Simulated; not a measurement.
The cell below derives from a database structure.

Input and command of a plane-wave DFT calculation:

```yaml
crystal:
  lattice:
    - [-1.6151466426, 1.6151466426, 2.2849060415]
    - [1.6151466426, -1.6151466426, 2.2849060415]
    - [1.6151466426, 1.6151466426, -2.2849060415]
  atoms:
    - { symbol: Be, position: [0.75, 0.25, 0.5] }
    - { symbol: Be, position: [0.25, 0.75, 0.5] }
    - { symbol: B, position: [0.0, 0.0, 0.0] }
basis:
  ecutwfc: 420
kpoints:
  mp_grid: { grid: [20, 20, 20] }
hamiltonian:
  xc: pbe
scf:
  occupations: { method: fermi_dirac, width: 0.15 }
output:
  forces: true
  stress: true
  eigenvalues: true
relax:
  adjacent_minimum: "off"
  f_tol: 0.001
  max_steps: 60
  cell: { stress_tol: 0.01 }
```

```bash
dft run input.yaml --threads 1 --pin off --max-ram 2560MiB --backend cpu --events-out ev --progress --plain --runs-dir out
```

Processor: Intel(R) Xeon(R) Processor @ 2.50GHz (Skylake/Cascade Lake), 1 thread, on a host shared with other jobs.

How long does it run, and how much memory does it take?

About 72 s, peak memory 0.47 GiB. It solves 8 bands at 641 k points (after reduction by symmetry) with about 459 plane waves (on the last cell), in 16 SCF iterations over 4 ionic steps.
